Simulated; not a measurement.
These are results of DFT PBE, scalar-relativistic, plane waves, PAW, not measurements. All cells share a 420 eV cutoff and Γ-centred k meshes spaced at most about 0.3 Å⁻¹ (about 0.25 or finer for metals, 2π included). Collinear spin in cells that started with moments and kept them past the coarse steps, no spin elsewhere.

Each of these unrelaxed guesses is relaxed in cell and atoms within its symmetry. A guess keeps its type if space group and coordination stay and the shape of the cell changes little (axis ratios within about 15 %, angles within 6°); the volume may change.

1. LiZr3N2 (collinear spin from parallel moments)

```cif
data_structure
_symmetry_space_group_name_H-M 'P4/mmm'
_symmetry_Int_Tables_number 123
_cell_length_a 3.2682
_cell_length_b 3.2682
_cell_length_c 8.1611
_cell_angle_alpha 90.000
_cell_angle_beta 90.000
_cell_angle_gamma 90.000
_cell_volume 87.17
loop_
_atom_site_label
_atom_site_type_symbol
_atom_site_symmetry_multiplicity
_atom_site_Wyckoff_symbol
_atom_site_fract_x
_atom_site_fract_y
_atom_site_fract_z
_atom_site_occupancy
Li1 Li 1 b 0.00000 0.00000 0.50000 1
Zr1 Zr 1 d 0.50000 0.50000 0.50000 1
Zr2 Zr 2 h 0.50000 0.50000 0.16229 1
N1 N 1 a 0.00000 0.00000 0.00000 1
N2 N 1 c 0.50000 0.50000 0.00000 1
```

2. KZrBr2

```cif
data_structure
_symmetry_space_group_name_H-M 'P-3m1'
_symmetry_Int_Tables_number 164
_cell_length_a 3.9751
_cell_length_b 3.9751
_cell_length_c 6.5421
_cell_angle_alpha 90.000
_cell_angle_beta 90.000
_cell_angle_gamma 120.000
_cell_volume 89.52
loop_
_atom_site_label
_atom_site_type_symbol
_atom_site_symmetry_multiplicity
_atom_site_Wyckoff_symbol
_atom_site_fract_x
_atom_site_fract_y
_atom_site_fract_z
_atom_site_occupancy
K1 K 1 b 0.00000 0.00000 0.50000 1
Zr1 Zr 1 a 0.00000 0.00000 0.00000 1
Br1 Br 2 d 0.66667 0.33333 0.22305 1
```

Problem. Which keep their type?

Solution. Guess 1 keeps its type.

| guess | kept | start group | end group | V start (Å³/atom) | V end | b/a and c/a, end over start | nearest neighbours start | nearest neighbours end |
| --- | --- | --- | --- | --- | --- | --- | --- | --- |
| 1 | yes | P4/mmm | P4/mmm | 14.5 | 18.8 | 1.00, 1.09 | Li 4, N 2/4, Zr 1/4 | Li 4, N 2/4, Zr 1/4 |
| 2 | no | P-3m1 | P-3m1 | 22.4 | 26.7 | 1.00, 1.57 | Br 6, K 8, Zr 6 | Br 3, K 12, Zr 6 |

Neighbours count within 15 % of an atom's shortest distance; end groups are read at 0.02 Å (0.05 Å in metals).

In KZrBr2 P-3m1 an odd number of electrons in the primitive cell allows no gap without spin; a larger cell or a magnetic state could open one. Another magnetic order may lie lower. Cells relaxed within their symmetry can be saddle points.

In counts of neighbours, a slash parts the counts of unlike sites.

Of two of the runs behind this (PBE cell relaxation; inputs of 4 to 6 atoms), the shorter took 2.2 min of wall time and the longer 12 min, on one thread of Intel Xeon at 2.5 GHz (Skylake/Cascade Lake). Launch command: `dft run input.yaml --threads 1 --pin off --max-ram 2560MiB --backend cpu --events-out ev --progress --plain --runs-dir out`. The hosts were shared with other jobs. The program was a development build.
